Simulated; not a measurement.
Input

```yaml
crystal:
  lattice:
    - [4.2867962064, 0.0, 0.0]
    - [-2.1433981032, 3.7124744156, 0.0]
    - [0.0, 0.0, 2.5555219462]
  atoms:
    - { symbol: Pt, position: [1.0, 0.0, 0.0] }
    - { symbol: Pt, position: [0.3333333333, 0.6666666667, 0.5] }
    - { symbol: Pt, position: [0.6666666667, 0.3333333333, 0.5] }
hamiltonian:
  xc: pbesol
  pseudopotentials:
    kind: paw
    paw:
      Pt: "pseudopotentials/Pt.paw"
basis:
  ecutwfc: 420
  fft_grid_basis: typed
kpoints:
  mp_grid: { grid: [9, 9, 13], shift: [0, 0, 0] }
magnetization:
  spin_polarized: false
scf:
  occupations: { method: fermi_dirac, width: 0.1 }
  lower_state_search: "off"
output:
  stress: true
```

Terminal output

```
Warning: the record states the generating functional pbe (its physics header spells it `PBE`), which answers neither for hamiltonian.xc's functional nor for the pbesol family's — results may be inconsistent (PPs are generated against a specific XC)
Engine: dft, aarch64-unknown-linux-gnu
Pseudopotentials: kind: paw
Pseudopotential: Pt, paw, valence charge 18, recommended cutoff 420 eV (normal) 
Functional definition: PBEsol
  exchange = pbesol_x
  correlation = pbesol_c
Crystal: 3 atoms, lattice volume = 40.670 Å³
Basis set: ecut = 420 eV, 795 PW (Γ)
Bands: 33, of which v1, the nominal top of the filled ones, is band 27 counted from 1 (26 counted from 0)
Symmetry: 24 space group operations
Space group: P6/mmm (ITA 191), of the structure as read, at distance tolerance 3.4e-5 Å
k-points: 84 of 1053
Non-local potential: Pt, projectors of the file, l = 0: 3, l = 1: 2, l = 2: 2, l = 3: 1
PAW form: soft (Blöchl's): semilocal exchange-correlation on the pseudo side does not see the compensation charge
PAW frozen core: Pt, regenerated for the run's functional, and the local potential with it (the file was generated under x = pbe(κ = 0.804, μ = 0.2195149727645171), c = pbe(β = 0.06672455060314922))
PAW one-centre angular grid: Pt, 590 points (default); XC on 64 Gauss nodes
Initial density: superposition of atomic densities (neutral atoms: chi_scale 0, normalization atom), corrected by the library's trained network
Initial wavefunctions: pseudopotential atomic-orbital guess
Functional: x = pbesol(κ = 0.804, μ = 0.12345679012345678), c = pbesol(β = 0.046)
SCF iter   1: F=—  HF=-37150.312443 eV  |F-HF|=—  |Δ(HF+E_count)|=         —  Δρ=1.18e-2  dr2=3.89e-2  ethr=1.77e-3  ⟨swp⟩=5.7  Hψ=10434  notcnv=0  defer=15
SCF iter   2: F=—  HF=-37150.307746 eV  |F-HF|=—  |Δ(HF+E_count)|=   4.70e-3  Δρ=6.65e-3  dr2=1.73e-2  ethr=7.21e-5  ⟨swp⟩=1.2  Hψ=3504  notcnv=0  defer=19
SCF iter   3: F=—  HF=-37150.304490 eV  |F-HF|=—  |Δ(HF+E_count)|=   3.26e-3  Δρ=6.87e-4  dr2=1.07e-4  ethr=3.21e-5  ⟨swp⟩=2.6  Hψ=3917  notcnv=0  defer=20
SCF iter   4: F=—  HF=-37150.304472 eV  |F-HF|=—  |Δ(HF+E_count)|=   1.79e-5  Δρ=2.68e-4  dr2=3.80e-5  ethr=1.98e-7  ⟨swp⟩=2.0  Hψ=4813  notcnv=0  defer=20
SCF iter   5: F=—  HF=-37150.304469 eV  |F-HF|=—  |Δ(HF+E_count)|=   3.59e-6  Δρ=3.41e-5  dr2=1.80e-7  ethr=7.04e-8  ⟨swp⟩=1.1  Hψ=2740  notcnv=0  defer=20
SCF iter   6: F=-37150.304468 eV  HF=-37150.304468 eV  |F-HF|=1.54e-8  |Δ(HF+E_count)|=   2.69e-8  Δρ=8.23e-6  dr2=2.04e-8  ethr=1.85e-10  ⟨swp⟩=4.0  Hψ=9049  notcnv=0
SCF 1 converged in 6 iterations: F = -37150.304468 eV  dr2 = 2.04e-8
SCF converged after 6 iterations
Free energy (F): -37150.304468 eV
Harris-Foulkes:  -37150.304468 eV  (|F-HF|=1.54e-8)
Internal energy: -37150.159209 eV  (E = F + TS)
E sigma→0 (E₀):  -37150.231839 eV
Entropy (-TS):   -0.145260 eV (-48.420 meV/atom)
Fermi energy:    26.643129 eV
--- Per-component energies (eV) ---
  E_band       = -236.327355
  E_kinetic    = 1932.023335
  E_local      = -3994.663359  (includes V_loc(G=0)·N_el)
  E_nonlocal   = 610.336931
  E_hartree    = 1504.284695
  E_xc         = -787.688451
  E_vxc        = -916.045321  (∫ρ·V_xc dr)
  E_paw        = -27951.266322  (= ΣΔE_a)
  E_vpaw       = -876.555337  (= ΣTr[D̂ρ^β])
  E_aug_tail   = 0.000583  (compensation charges beyond the density's cutoff)
  E_ewald      = -8464.047564
  E_core_change = 0.860944  (= ΣΔE_core)
  E_smearing   = -0.145260  (= −TS)
  E_closure    = 0.000000  (closes the sum)
  Σ components = -37150.304468   (vs F -37150.304468, Δ=0.00e0)
--- Stress (GPa, compression-positive) ---
       48.216141       0.000000      -0.000000
        0.000000      48.216141       0.000000
       -0.000000       0.000000      49.683241
  P = ⅓ Tr σ = 48.7052 GPa (487.052 kbar)
```

Run time: the PBEsol equation of state behind this (3 atoms in its input) took 2.2 s of wall time on 2 threads (processor not recorded). The program was a development build.
